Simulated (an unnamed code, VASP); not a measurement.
## Cross-check of Ni (Ni strained to the junction's net) between VASP and the unnamed code

Wanted: the spread between two codes on one cell, functional and k mesh. The structure shown is the end of the unnamed-code relaxation below.

Method: plane waves, with VASP 6.6.1 beside it; PBE, in the unnamed code.

## Step 1: Starting point

The structure is tetragonal, space group I4/mmm (No. 139). Conventional cell: a = 2.546 Å, b = 2.546 Å, c = 3.426 Å, α = 90.00°, β = 90.00°, γ = 90.00°. Nearest to Ni lie 12 Ni at 2.48 to 2.55 Å.

## Step 2: unnamed code: relaxation, PBE

The unnamed code runs on its default PAW (the set named soft_2) files.

This run makes the geometry at which the two programs are then compared.

The input, input.yaml:

```yaml
crystal:
  lattice:
    - [2.546, 0.0, 0.0]
    - [0.0, 2.546, 0.0]
    - [0.0, 0.0, 3.4635885891]
  atoms:
    - { symbol: Ni, position: [0.0, 0.0, 0.0], spin: 0.7 }
    - { symbol: Ni, position: [0.5, 0.5, 0.5], spin: 0.7 }
magnetization:
  spin_polarized: true
kpoints:
  mp_grid: { grid: [14, 14, 9] }
scf:
  occupations: { method: fermi_dirac, width: 0.1 }
  max_iter: 150
hamiltonian:
  xc: pbe
relax:
  f_tol: 0.01
  max_steps: 40
  cell: { fix: [a, b, angles] }
```

On the command line:

```
$ dft run input.yaml --threads 4 --pin off --max-ram 16384MiB --backend cpu --events-out ev --progress --plain --runs-dir out
```

Numbers of over 12 decimals in the logs are rounded to 6 here.

What it wrote:

```text
Engine: dft, x86_64-unknown-linux-gnu
Pseudopotentials: kind: paw
Pseudopotential: Ni, paw, valence charge 18, recommended cutoff 420 eV (normal), Ni.paw
Functional definition: PBE
  parameter kappa = 0.804
  parameter beta = 0.066725
  exchange = pbe_x(kappa = kappa, mu = beta*pi^2/3)
  correlation = pbe_c(beta = beta)
Crystal: 2 atoms, lattice volume = 22.451 Å³
Basis set: ecut = 420 eV, 439 PW (Γ), exchange–correlation on 36×36×48 points (8 copies of the dense FFT grid, shifted against one another)
Bands: 23, of which v1, the nominal top of the filled ones, is band 18 counted from 1 (17 counted from 0)
Symmetry: 32 space group operations
Space group: I4/mmm (ITA 139), of the structure as read, at distance tolerance 2.8e-5 Å
Magnetic group: BNS 139.531 (UNI 1191), of the structure as read, at distance tolerance 2.8e-5 Å
k-points: 180 of 1764
Non-local potential: Ni, projectors of the file, l = 0: 3, l = 1: 2, l = 2: 3, l = 3: 1
PAW form: soft (Blöchl's): semilocal exchange-correlation on the pseudo side does not see the compensation charge
PAW one-centre angular grid: Ni, 590 points (default); XC on 64 Gauss nodes
Initial density: superposition of atomic densities (chi_scale 0.1, normalization cell)
Starting moments: Σ|m| = 1.4 μB on 2 of 2 sites
Initial wavefunctions: pseudopotential atomic-orbital guess
Functional: x = pbe(κ = 0.804, μ = 0.219515), c = pbe(β = 0.066725)
iter 1 solved again at ethr=2.28e-3 eV; its pass at ethr=3.10e-3 eV (dr2=8.21e-1 eV) is discarded
SCF iter   1: F=—  HF=-11677.893900 eV  |F-HF|=—  |Δ(HF+E_count)|=         —  Δρ=6.26e-2 (↑1.56e-2 ↓6.26e-2)  dr2=8.21e-1  dr2_m=1.22e-1  M=1.466 μB ∫|m|=1.547 μB  β_m=0.30  ethr=2.28e-3  ⟨swp⟩=1.0  Hψ=40889  notcnv=0
Mixer restart at iter 1: flushing history
preconditioner: auto → none  [metal: Δε(μ)=0.012 eV  Ē_g=9.057 eV  σ=0.100 eV  W_gap=0.03  n_scr=6 (ndim 8)  ℏωp=35.0 eV  f_vac=0.000  D(μ)=3.58/eV (n_scr^D=56)  sad-step TF]
SCF iter   2: F=—  HF=-11677.876265 eV  |F-HF|=—  |Δ(HF+E_count)|=   1.76e-2  Δρ=2.65e-2 (↑2.65e-2 ↓1.54e-2)  dr2=2.96e-2  dr2_m=6.54e-2  M=1.446 μB ∫|m|=1.550 μB  β_m=0.31  ethr=2.28e-3  ⟨swp⟩=2.0  Hψ=12628  notcnv=0
SCF iter   3: F=—  HF=-11678.483264 eV  |F-HF|=—  |Δ(HF+E_count)|=         —  Δρ=2.60e-2 (↑2.60e-2 ↓1.03e-2)  dr2=3.77e-2  dr2_m=5.45e-2  M=1.473 μB ∫|m|=1.603 μB  β_m=0.31  ethr=8.22e-5  ⟨swp⟩=2.1  Hψ=16156  notcnv=0  defer=11
Mixer restart at iter 3: flushing history
SCF iter   4: F=—  HF=-11678.883504 eV  |F-HF|=—  |Δ(HF+E_count)|=   4.00e-1  Δρ=1.55e-2 (↑1.55e-2 ↓5.80e-3)  dr2=2.05e-2  dr2_m=1.62e-2  M=1.430 μB ∫|m|=1.574 μB  β_m=0.57  ethr=8.22e-5  ⟨swp⟩=2.4  Hψ=14848  notcnv=0  defer=11
SCF iter   5: F=—  HF=-11679.411994 eV  |F-HF|=—  |Δ(HF+E_count)|=   5.28e-1  Δρ=1.11e-2 (↑4.42e-3 ↓1.11e-2)  dr2=3.15e-2  dr2_m=3.35e-3  M=1.325 μB ∫|m|=1.500 μB  β_m=0.79  ethr=5.69e-5  ⟨swp⟩=2.0  Hψ=16273  notcnv=0  defer=20
SCF iter   6: F=—  HF=-11679.464720 eV  |F-HF|=—  |Δ(HF+E_count)|=   5.27e-2  Δρ=4.55e-3 (↑4.55e-3 ↓1.57e-3)  dr2=1.37e-3  dr2_m=1.43e-3  M=1.314 μB ∫|m|=1.496 μB  β_m=0.83  ethr=5.69e-5  ⟨swp⟩=2.4  Hψ=16117  notcnv=0  defer=27
SCF iter   7: F=—  HF=-11679.475917 eV  |F-HF|=—  |Δ(HF+E_count)|=   1.12e-2  Δρ=3.93e-3 (↑1.45e-3 ↓3.93e-3)  dr2=1.64e-3  dr2_m=1.32e-3  M=1.288 μB ∫|m|=1.473 μB  β_m=0.92  ethr=3.80e-6  ⟨swp⟩=2.7  Hψ=14286  notcnv=0  defer=27
SCF iter   8: F=—  HF=-11679.478438 eV  |F-HF|=—  |Δ(HF+E_count)|=   2.52e-3  Δρ=1.23e-3 (↑3.44e-4 ↓1.23e-3)  dr2=1.84e-4  dr2_m=1.10e-4  M=1.278 μB ∫|m|=1.462 μB  β_m=0.96  ethr=3.80e-6  ⟨swp⟩=2.1  Hψ=10790  notcnv=0  defer=27
SCF iter   9: F=—  HF=-11679.478587 eV  |F-HF|=—  |Δ(HF+E_count)|=   1.49e-4  Δρ=1.40e-4 (↑6.15e-5 ↓1.40e-4)  dr2=1.58e-6  dr2_m=1.95e-6  M=1.275 μB ∫|m|=1.460 μB  β_m=0.98  ethr=5.11e-7  ⟨swp⟩=2.0  Hψ=10874  notcnv=0  defer=27
SCF iter  10: F=—  HF=-11679.478589 eV  |F-HF|=—  |Δ(HF+E_count)|=   2.33e-6  Δρ=1.00e-5 (↑6.60e-6 ↓1.00e-5)  dr2=5.97e-9  dr2_m=1.28e-8  M=1.275 μB ∫|m|=1.459 μB  β_m=0.99  ethr=4.38e-9  ⟨swp⟩=2.2  Hψ=12475  notcnv=0  defer=27
SCF iter  11: F=-11679.478589 eV  HF=-11679.478589 eV  |F-HF|=1.28e-8  |Δ(HF+E_count)|=   1.48e-8  Δρ=7.40e-6 (↑3.67e-6 ↓7.40e-6)  dr2=1.64e-8  dr2_m=8.58e-10  M=1.275 μB ∫|m|=1.459 μB  ethr=1.66e-11  ⟨swp⟩=2.0  Hψ=26779  notcnv=0
SCF 1 converged in 11 iterations: F = -11679.478589 eV  dr2 = 1.64e-8
  greatest PAW one-centre occupation: 1.001 electrons in one spin orbital (limit 2), on the Ni atom at site 1 (counted from 0), in its partial waves of l = 1
relax step   1: F+E_penalty+E_count = -11679.47858909 eV  Δ(F+E_penalty+E_count) = +0.000e0 eV  max|allowed force component| = 3.678e-29 eV/Å  Δτ_max = 0.0000 Å  P = -5.125 GPa  Ω = 22.451 Å³  fix = [a, b, alpha, beta, gamma]  reactions: a -6.350, b -6.350 GPa  (11 SCF iters, dr2 threshold 1.00e-7 eV, accepted)
[...]
relax step   4: F+E_penalty+E_count = -11679.48065286 eV  Δ(F+E_penalty+E_count) = +9.114e-5 eV  max|allowed force component| = 9.664e-30 eV/Å  Δτ_max = 0.0000 Å  P = -3.106 GPa  Ω = 22.202 Å³  fix = [a, b, alpha, beta, gamma]  reactions: a -4.686, b -4.686 GPa  stress off target by 5.29e-2 GPa on what of the cell is left free  SCF on the basis re-selected at this cell (its energy is not comparable with the rows above)  (8 SCF iters)
[...]
relax step   5: F+E_penalty+E_count = -11679.48065192 eV  Δ(F+E_penalty+E_count) = +9.377e-7 eV  max|allowed force component| = 7.889e-31 eV/Å  Δτ_max = 0.0000 Å  P = -3.146 GPa  Ω = 22.207 Å³  energy of the carried Pulay correction = -1.716e-6 eV  fix = [a, b, alpha, beta, gamma]  reactions: a -4.719, b -4.719 GPa  (7 SCF iters, dr2 threshold 6.99e-9 eV, accepted)
[...]
relax step   6: F+E_penalty+E_count = -11679.48065354 eV  Δ(F+E_penalty+E_count) = -1.615e-6 eV  max|allowed force component| = 2.367e-30 eV/Å  Δτ_max = 0.0000 Å  P = -3.147 GPa  Ω = 22.207 Å³  fix = [a, b, alpha, beta, gamma]  reactions: a -4.720, b -4.720 GPa  stress off target by 1.01e-3 GPa on what of the cell is left free  SCF on the basis re-selected at this cell (its energy is not comparable with the rows above)  (6 SCF iters)
basis re-selected at this cell: Δ(F+E_penalty+E_count) = -1.615e-6 eV, ΔP = -0.001 GPa vs the last step (what re-selecting the basis moved, of the pressure what is left beyond the Pulay correction that the steps carried, after the strain that the cell walked since its last selection, with what the two solves' SCF thresholds leave and, on support functions, any second-order correction that the steps lacked; it is no m [...]
SCF converged after 6 iterations
Magnetization: 1.2677 μB (18.6338 up, 17.3662 down)
Absolute magnetization: 1.4496 μB (∫|ρ↑−ρ↓|, with the PAW one-centre terms)
Spin contamination: 0.0144 ħ² per cell (⟨S²⟩ above its minimum at these occupations)
Per-site moments (μB) at R_I (Å): [(0.673170, 1.025061), (0.673170, 1.025061)]
Free energy (F): -11679.480654 eV
Harris-Foulkes:  -11679.480654 eV  (|F-HF|=9.09e-12)
Internal energy: -11679.370165 eV  (E = F + TS)
E sigma→0 (E₀):  -11679.425410 eV
Entropy (-TS):   -0.110488 eV (-55.244 meV/atom)
Fermi energy:    17.713603 eV
--- Per-component energies (eV) ---
  E_band       = -583.361762
  E_kinetic    = 563.438379
  E_local      = -6941.657736  (includes V_loc(G=0)·N_el)
  E_nonlocal   = 1271.646020
  E_hartree    = 2896.122950
  E_xc         = -169.178626
  E_vxc        = -218.126346  (∫ρ·V_xc dr)
  E_paw        = -3259.718093  (= ΣΔE_a)
  E_vpaw       = -1050.909295  (= ΣTr[D̂ρ^β])
  E_aug_tail   = 0.000950  (compensation charges beyond the density's cutoff)
  E_ewald      = -6040.024009
  E_smearing   = -0.110488  (= −TS)
  E_closure    = -0.000000  (closes the sum)
  Σ components = -11679.480654   (vs F -11679.480654, Δ=0.00e0)
--- Forces (eV/Å), atoms counted from 1 ---
  atom   1  Ni    -0.00000000    -0.00000000     0.00000000
  atom   2  Ni    -0.00000000    -0.00000000     0.00000000
  max |Σ_I F_I| component: 9.52e-30 eV/Å
--- Stress (GPa, compression-positive) ---
       -4.719539       0.000000       0.000000
        0.000000      -4.719539      -0.000000
        0.000000      -0.000000      -0.001007
  P = ⅓ Tr σ = -3.1467 GPa (-31.467 kbar)
--- Relaxed structure (4 steps of the walk, 4 accepted, 2 SCFs on fresh bases) ---
  F+E_penalty+E_count = -11679.48065354 eV   max|allowed force component| = 2.367e-30 eV/Å   (the final SCF, on the basis selected at the relaxed cell)
  cell:  # Å, volume = 22.2069 Å³
    - [2.546, 0, 0]
    - [0, 2.546, 0]
    - [0, 0, 3.425869]
  atoms:
    - { symbol: Ni, position: [0.0, 0.0, 0.0] }
    - { symbol: Ni, position: [0.5, 0.5, 0.500000] }
```

It took 20 s on 4 threads of AMD EPYC 7R13 (Zen 3), shared host; peak memory 0.5 GiB.

Reading the cycles: dr2 is the Hartree energy of the density residual (eV), the measure of convergence; HF is the Harris–Foulkes estimate of the energy, which meets the free energy F at convergence.

## Step 3: VASP: single point, PBE

The same cell, functional, mesh and smearing now go to VASP, with its own data sets.

Lines of VASP's logs that name or quote its potential files are left out.

The input, INCAR:

```
SYSTEM = Ni
PREC = Accurate
ENCUT = 600
EDIFF = 1E-06
NELM = 200
ISMEAR = -1
SIGMA = 0.1
LREAL = .FALSE.
ALGO = Normal
GGA = PE
NBANDS = 18
ISPIN = 2
MAGMOM = 0.67 0.67
LASPH = .TRUE.
LMAXMIX = 4
LORBIT = 11
LWAVE = .FALSE.
LCHARG = .FALSE.
ISIF = 2
GGA_COMPAT = .FALSE.
KPAR = 2
```

The input, POSCAR:

```
Ni
1.0
    2.5460000000      0.0000000000      0.0000000000
    0.0000000000      2.5460000000      0.0000000000
    0.0000000000      0.0000000000      3.4258694645
Ni
2
Direct
    0.0000000000      0.0000000000      0.0000000000
    0.5000000000      0.5000000000      0.5000000000
```

The input, KPOINTS:

```
Automatic mesh
0
Gamma
14 14 9
0 0 0
```

PAW data sets: Ni (PBE family, release 64).

On the command line:

```
$ mpirun -np 2 vasp_std
```

What it wrote:

```text
[banner, memory and clock lines left out]
running    2 mpi-ranks, on    1 nodes
 distrk:  each k-point on    1 cores,    2 groups
 distr:  one band on    1 cores,    1 groups

 POSCAR found type information on POSCAR Ni
 POSCAR found :  1 types and       2 ions
 LDA part: xc-table for (Slater+PW92), standard interpolation
 POSCAR, INCAR and KPOINTS ok, starting setup
 FFT: planning ... GRIDC
 FFT: planning ... GRID_SOFT
 FFT: planning ... GRID
 WAVECAR not read
 entering main loop
       N       E                     dE             d eps       ncg     rms          rms(c)
DAV:   1     0.973082725013E+02    0.97308E+02   -0.98302E+03 13832   0.169E+03
DAV:   2    -0.880862817961E+01   -0.10612E+03   -0.99388E+02 13022   0.262E+02
DAV:   3    -0.129721435967E+02   -0.41635E+01   -0.40462E+01 14090   0.658E+01
DAV:   4    -0.130282870901E+02   -0.56143E-01   -0.56105E-01 15204   0.667E+00
DAV:   5    -0.130298431589E+02   -0.15561E-02   -0.15560E-02 14296   0.106E+00    0.137E+01
DAV:   6    -0.116993938771E+02    0.13304E+01   -0.10333E+01 14068   0.679E+01    0.873E+00
DAV:   7    -0.110134463589E+02    0.68595E+00   -0.21009E+00 14086   0.282E+01    0.260E+00
DAV:   8    -0.109864879089E+02    0.26958E-01   -0.15760E-02 18588   0.170E+00    0.129E+00
DAV:   9    -0.109815630688E+02    0.49248E-02   -0.89753E-04 19706   0.452E-01    0.384E-01
DAV:  10    -0.109804642811E+02    0.10988E-02   -0.13143E-04 19458   0.208E-01    0.108E-01
DAV:  11    -0.109803710256E+02    0.93256E-04   -0.73256E-05 17242   0.138E-01    0.313E-02
DAV:  12    -0.109803718066E+02   -0.78100E-06   -0.50551E-06 15148   0.339E-02
   1 F= -.10980372E+02 E0= -.10924268E+02  d E =-.112208E+00  mag=     1.2360
```

From OUTCAR (step 3):

```text
ion  position               nearest neighbor table
   1  0.000  0.000  0.000-   2 2.48   2 2.48   2 2.48   2 2.48   2 2.48   2 2.48   2 2.48   2 2.48

  LATTYP: Found a simple tetragonal cell.
 ALAT       =     2.5460000000
 C/A-ratio  =     1.3455889491

 Subroutine GETGRP returns: Found 16 space group operations
 (whereof 16 operations were pure point group operations)

The static configuration has the point symmetry D_4h.

 Found    180 irreducible k-points:

   k-points           NKPTS =    180   k-points in BZ     NKDIM =    180   number of bands    NBANDS=     18

   dimension x,y,z NGX =    20 NGY =   20 NGZ =   28
   dimension x,y,z NGXF=    40 NGYF=   40 NGZF=   56

   ENCUT  =  600.0 eV  44.10 Ry    6.64 a.u.   5.08  5.08  6.84*2*pi/ulx,y,z

   NELECT =      20.0000    total number of electrons

 k-points in reciprocal lattice and weights: Automatic mesh
   0.00000000  0.00000000  0.00000000       0.001
   0.07142857  0.00000000  0.00000000       0.002
   0.14285714  0.00000000  0.00000000       0.002
   0.21428571  0.00000000  0.00000000       0.002
   0.28571429  0.00000000  0.00000000       0.002
   0.35714286  0.00000000  0.00000000       0.002
   0.42857143  0.00000000  0.00000000       0.002
   0.50000000  0.00000000  0.00000000       0.001
   0.07142857  0.07142857  0.00000000       0.002
[...]
0.50000000  0.42857143  0.44444444       0.005
   0.50000000  0.50000000  0.44444444       0.001

 average (electrostatic) potential at core
       1 -82.2530       2 -82.2530

 E-fermi :   9.0772

 spin component 1
 k-point     1 :       0.0000    0.0000    0.0000
  band No.  band energies     occupation
    ...
      7       7.6908      1.00000
      8       7.9968      0.99998
      9       8.5254      0.99600
     10       8.6375      0.98784
     11       8.6375      0.98784
     12      12.3241      0.00000
     13      19.0323      0.00000
     14      22.9241      0.00000
     15      22.9241      0.00000
     16      27.8947      0.00000
    ...

 k-point     2 :       0.0714    0.0000    0.0000
  band No.  band energies     occupation
    ...
      7       7.6675      1.00000
      8       7.9933      0.99998
      9       8.4275      0.99850
     10       8.4701      0.99770
     11       8.6150      0.99027
     12      12.6634      0.00000
     13      19.0596      0.00000
     14      21.7307      0.00000
     15      23.1194      0.00000
     16      28.5304      0.00000
    ...

 k-point     3 :       0.1429    0.0000    0.0000
  band No.  band energies     occupation
    ...
      7       7.6036      1.00000
      8       7.9585      0.99999
      9       7.9946      0.99998
     10       8.3180      0.99950
     11       8.5481      0.99499
     12      13.5197      0.00000
     13      18.9621      0.00000
     14      19.6824      0.00000
     15      23.6908      0.00000
     16      29.1367      0.00000
    ...

 k-point     4 :       0.2143    0.0000    0.0000
  band No.  band energies     occupation
    ...
      7       7.4437      1.00000
      8       7.5158      1.00000
      9       8.0441      0.99997
     10       8.1041      0.99994
     11       8.4389      0.99831
     12      14.6791      0.00000
     13      16.9685      0.00000
     14      19.5333      0.00000
     15      24.6010      0.00000
     16      29.0290      0.00000
    ...

 k-point     5 :       0.2857    0.0000    0.0000
  band No.  band energies     occupation
    ...
      7       7.0709      1.00000
      8       7.4273      1.00000
      9       7.8710      0.99999
     10       8.2101      0.99983
     11       8.2912      0.99961
     12      14.7412      0.00000
     13      16.0371      0.00000
     14      19.9065      0.00000
     15      25.8035      0.00000
     16      26.9165      0.00000
    ...

 k-point     6 :       0.3571    0.0000    0.0000
  band No.  band energies     occupation
    ...
      7       7.2391      1.00000
      8       7.3624      1.00000
      9       7.6566      1.00000
     10       8.1107      0.99994
     11       8.5335      0.99567
     12      12.7435      0.00000
     13      17.5498      0.00000
     14      20.4993      0.00000
     15      24.8408      0.00000
     16      25.6466      0.00000
    ...

  Total       -0.6657431     -0.6657431     -0.0329649      0.0000000      0.0000000      0.0000000
  in kB      -48.0318872    -48.0318872     -2.3783451      0.0000000      0.0000000      0.0000000
  external PRESSURE =     -32.8140399 kB  Pullay stress =       0.0000000 kB

  energy-cutoff  :      600.00
  volume of cell :       22.21
      direct lattice vectors                 reciprocal lattice vectors
     2.546000000  0.000000000  0.000000000     0.392772977  0.000000000  0.000000000
     0.000000000  2.546000000  0.000000000     0.000000000  0.392772977  0.000000000
     0.000000000  0.000000000  3.425869464     0.000000000  0.000000000  0.291896703

 POSITION                                       TOTAL-FORCE (eV/Angst)
 -----------------------------------------------------------------------------------
      0.00000      0.00000      0.00000         0.000000      0.000000     -0.000000
      1.27300      1.27300      1.71293        -0.000000     -0.000000      0.000000
 -----------------------------------------------------------------------------------
    total drift:                               -0.000000      0.000000      0.000000

  FREE ENERGIE OF THE ION-ELECTRON SYSTEM (eV)
  ---------------------------------------------------
  free  energy   TOTEN  =       -10.9803718066 eV

  energy  without entropy=      -10.8681633094  energy(sigma->0) =      -10.92426756

 total charge
# of ion       s       p       d       tot
------------------------------------------
    1        0.489   0.480   8.306   9.275
    2        0.489   0.480   8.306   9.275
--------------------------------------------------
tot          0.978   0.959  16.613  18.550

 magnetization (x)
# of ion       s       p       d       tot
------------------------------------------
    1       -0.006  -0.024   0.662   0.631
    2       -0.006  -0.024   0.662   0.631
--------------------------------------------------
tot         -0.012  -0.048   1.323   1.263

[... 6 further parts left out ...]
```

The magnetic state follows from one typed start and may not be the lowest.

## Step 4: Differences

Known differences besides the potentials themselves: VASP starts from the moments at which the unnamed code ended; the data sets hold 36 valence electrons in the unnamed code (on its default PAW (the set named soft_2) files) and 20 in VASP; the cutoff is 420 eV in the unnamed code and 600 eV in VASP; the unnamed code's pressure holds a Pulay correction, VASP's none; site moments are counted in spheres of each program's own size. Total energies have different zeros and are not compared.

The two programs side by side:

```tsv
quantity	unnamed code	VASP	difference
pressure (GPa)	-3.15	-3.28	+0.13
total moment (μB)	1.27	1.24	+0.03
moment on Ni1 (μB)	0.67	0.63	+0.04
moment on Ni2 (μB)	0.67	0.63	+0.04
```

## Step 5: What came out

```json
{
 "difference in total moment (single point, PBE)": "0.032 μB"
}
```

**Reading.** The difference in total moment is 0.032 μB (single point, PBE). The data sets hold unlike numbers of valence electrons (36 in the unnamed code and 20 in VASP), so part of the differences may come from the potentials. Such differences can come from data sets, numerical settings and the points named under the comparisons, not from the functional's error against experiment.

[Lines on the potential files, build, host, timing and source positions are cut from VASP's logs without a mark.]

[Logs are printed without paths, hosts, clocks, repeated set-up lines and the standing remarks that a program may print on its own settings, such as how far it seeks lower states.]

[Hosts, paths, dates, database ids (printed as entryN), source tags and the programs' standing remarks are cut or masked in the printed files.]

[VASP runs that did not converge can be left out without a line of their own.]
